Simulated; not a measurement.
## A N vacancy in wurtzite GaN, 95 atoms, charge +2

All numbers below come from DFT, PBEsol, PAW, plane waves.

Command:

```sh
dft run in.yaml --threads 8 --pin off --max-ram 118750MiB --runs-dir r --events-out ev --progress --plain --backend cuda --devices 0,
```

The input less its lattice and atoms (starting moments on atoms near the defect: 3 μB in all):

```yaml
crystal:
  symmetry: { detect: false }
kpoints:
  mp_grid: { grid: [1, 1, 1], shift: [0.25, 0.25, 0.25] }
hamiltonian:
  xc: pbesol
total_charge: 2
magnetization:
  spin_polarized: true
scf:
  occupations: { method: fermi_dirac, width: 0.01 }
relax:
  f_tol: 0.03
  max_steps: 80
  escape_saddle: false
  adjacent_minimum: "off"
output:
  forces: true
  eigenvalues: true
  populations: true
  charged_corrections: { epsilon: 9.5 }
```

Start:

```
Ga N
1.0
     9.54824    0.00000    0.00000
     0.00000   11.02535    0.00000
     0.00000    0.00000   10.37124
Ga N
48 47
Direct
  0.16617 0.08300 0.24770
  0.16429 0.08299 0.74873
  0.00032 0.33309 0.24912
  0.99851 0.33139 0.74772
  0.49915 0.08346 0.25155
  0.49848 0.08056 0.74772
  0.33449 0.33528 0.24956
  0.33399 0.33210 0.74997
  0.16621 0.58251 0.25028
  0.16827 0.58435 0.74712
  0.00067 0.83474 0.25010
  0.99916 0.83107 0.75011
  0.83218 0.08280 0.24947
  0.83245 0.08448 0.75259
  0.66253 0.33220 0.25394
  0.66541 0.33158 0.74791
  0.50286 0.58328 0.24975
  0.49699 0.58313 0.74637
  0.33423 0.83750 0.24726
  0.33025 0.83733 0.75139
  0.83485 0.58590 0.25114
  0.83660 0.58553 0.75145
  0.66622 0.83429 0.25359
  0.66593 0.83407 0.74957
  0.00275 0.16585 0.49743
  0.00214 0.16912 0.99986
  0.33314 0.16755 0.50104
  0.33231 0.16671 0.00170
  0.17038 0.41499 0.50130
  0.16563 0.41826 0.99940
  0.99998 0.66560 0.50434
  0.00318 0.66791 0.00079
  0.66727 0.16534 0.49794
  0.66538 0.16752 0.00005
  0.50322 0.41475 0.49681
  0.49742 0.41817 0.00139
  0.33286 0.66966 0.50056
  0.33320 0.66734 0.99973
  0.16175 0.91634 0.50425
  0.16904 0.91630 0.99969
  0.83338 0.41647 0.50001
  0.83663 0.41581 0.00025
  0.66885 0.66814 0.49715
  0.66617 0.66866 0.99814
  0.50050 0.91628 0.50192
  0.50006 0.91482 0.99866
  0.83481 0.91611 0.49786
  0.83183 0.91845 0.99815
  0.99764 0.16889 0.18742
  0.00154 0.16433 0.69124
  0.32992 0.16574 0.18905
  0.33525 0.16676 0.68729
  0.16742 0.41889 0.18820
  0.16811 0.41779 0.69012
  0.99751 0.66193 0.18474
  0.99618 0.66600 0.68501
  0.66828 0.16808 0.18610
  0.66685 0.16851 0.68945
  0.49856 0.41507 0.18967
  0.50013 0.41846 0.68956
  0.33485 0.66591 0.18887
  0.33120 0.66522 0.68993
  0.16126 0.92091 0.18765
  0.16811 0.91288 0.68720
  0.83396 0.41854 0.18933
  0.83381 0.41556 0.68912
  0.66995 0.66854 0.19016
  0.66576 0.67123 0.69019
  0.50156 0.91844 0.18997
  0.49720 0.91608 0.69012
  0.83663 0.91513 0.19133
  0.83553 0.91700 0.68890
  0.16344 0.08454 0.44195
  0.16856 0.08334 0.94034
  0.99873 0.33164 0.43553
  0.99780 0.33521 0.94313
  0.50059 0.08744 0.43931
  0.49916 0.08482 0.93903
  0.33342 0.33227 0.43773
  0.33238 0.33563 0.93924
  0.16548 0.58133 0.43834
  0.16493 0.58601 0.93672
  0.00167 0.83225 0.43793
  0.99647 0.83683 0.93814
  0.83223 0.08490 0.43654
  0.83715 0.08581 0.93995
  0.67162 0.33449 0.43955
  0.66622 0.33398 0.93848
  0.49463 0.58515 0.93902
  0.33122 0.83265 0.43634
  0.33203 0.83384 0.93888
  0.83044 0.58630 0.44034
  0.83631 0.58230 0.93884
  0.66630 0.83188 0.43493
  0.66621 0.83158 0.93700
```

Steps:

```tsv
step	energy less the first (eV)	largest force component (eV/Å)
start	0.000	1.179
1	-0.859	0.682
2	-1.312	0.662
3	-1.336	0.600
4	-1.492	0.260
5	-1.518	0.110
6	-1.524	0.019
```

End:

```xyz
95
Lattice="9.5482 0.0000 0.0000 0.0000 11.0254 0.0000 0.0000 0.0000 10.3712" Properties=species:S:1:pos:R:3 pbc="T T T"
Ga    1.5865    0.9242    2.5843
Ga    1.5860    0.9235    7.7848
Ga    9.5467    3.6718    2.5903
Ga    9.5465    3.6689    7.7869
Ga    4.7724    0.9283    2.5901
Ga    4.7723    0.9312    7.7870
Ga    3.1663    3.6696    2.5816
Ga    3.1598    3.6684    7.7937
Ga    1.5778    6.4262    2.5807
Ga    1.5740    6.4211    7.7933
Ga    9.5466    9.1960    2.5887
Ga    9.5463    9.1949    7.7868
Ga    7.9582    0.9247    2.5843
Ga    7.9583    0.9240    7.7847
Ga    6.3785    3.6697    2.5819
Ga    6.3848    3.6683    7.7940
Ga    4.7721    6.4362    2.3574
Ga    4.7726    6.4353    7.7867
Ga    3.1810    9.2115    2.5818
Ga    3.1830    9.2171    7.7926
Ga    7.9670    6.4258    2.5800
Ga    7.9705    6.4211    7.7946
Ga    6.3644    9.2117    2.5818
Ga    6.3620    9.2176    7.7928
Ga    9.5480    1.8448    5.1902
Ga    9.5474    1.8409    0.0005
Ga    3.1750    1.8172    5.1936
Ga    3.1800    1.8335    0.0022
Ga    1.5800    4.5881    5.2014
Ga    1.5853    4.5930    0.0032
Ga    9.5461    7.3664    5.1958
Ga    9.5477    7.3619    0.0038
Ga    6.3710    1.8181    5.1932
Ga    6.3664    1.8333    0.0024
Ga    4.7731    4.4220    5.2505
Ga    4.7732    4.5781   10.3445
Ga    3.0430    7.4384    5.2465
Ga    3.1666    7.3647   10.3432
Ga    1.5743   10.1288    5.1927
Ga    1.5844   10.1169    0.0012
Ga    7.9667    4.5864    5.2019
Ga    7.9610    4.5930    0.0035
Ga    6.5051    7.4394    5.2471
Ga    6.3796    7.3651   10.3441
Ga    4.7729   10.1239    5.2002
Ga    4.7732   10.1178    0.0024
Ga    7.9727   10.1312    5.1927
Ga    7.9624   10.1170    0.0015
N     9.5470    1.8414    1.9524
N     9.5469    1.8390    7.1376
N     3.1817    1.8418    1.9550
N     3.1805    1.8435    7.1381
N     1.5893    4.5981    1.9559
N     1.5880    4.5970    7.1427
N     9.5470    7.3557    1.9579
N     9.5469    7.3532    7.1378
N     6.3638    1.8419    1.9551
N     6.3645    1.8436    7.1380
N     4.7730    4.5871    1.9624
N     4.7728    4.5999    7.1476
N     3.1716    7.3613    1.9616
N     3.1838    7.3536    7.1460
N     1.5898   10.1097    1.9546
N     1.5905   10.1082    7.1371
N     7.9565    4.5976    1.9561
N     7.9579    4.5970    7.1431
N     6.3743    7.3616    1.9625
N     6.3627    7.3542    7.1468
N     4.7730   10.1130    1.9555
N     4.7726   10.1155    7.1420
N     7.9564   10.1099    1.9548
N     7.9550   10.1089    7.1373
N     1.5884    0.9244    4.5396
N     1.5891    0.9231    9.7322
N     9.5472    3.6815    4.5449
N     9.5464    3.6793    9.7337
N     4.7722    0.9243    4.5457
N     4.7722    0.9237    9.7338
N     3.1752    3.6875    4.5399
N     3.1778    3.6764    9.7366
N     1.5948    6.4259    4.5401
N     1.5861    6.4338    9.7363
N     9.5462    9.1894    4.5456
N     9.5466    9.1913    9.7336
N     7.9568    0.9275    4.5395
N     7.9556    0.9231    9.7322
N     6.3697    3.6874    4.5399
N     6.3668    3.6762    9.7371
N     4.7726    6.4351    9.7415
N     3.1915    9.1925    4.5397
N     3.1803    9.1960    9.7361
N     7.9494    6.4223    4.5390
N     7.9586    6.4340    9.7378
N     6.3542    9.1944    4.5398
N     6.3647    9.1963    9.7363
```

Self-consistency was reached.

Time: 18 s of wall time on one NVIDIA GB300 with 8 processor threads, on a host shared with other runs; peak host memory 2.4 GiB.

Question: How much energy did the relaxation gain, and which atom moved most?

Answer: 1.52 eV in 6 steps, from a start with small random displacements; atom 17 (Ga) moved 0.23 Å, the median atom 0.03 Å (drift of the whole cell removed).

The moment started at 3 μB and ended at 1.0 μB; no other spin state is shown. The one k point has no symmetry partners, which can distort the end along one axis.
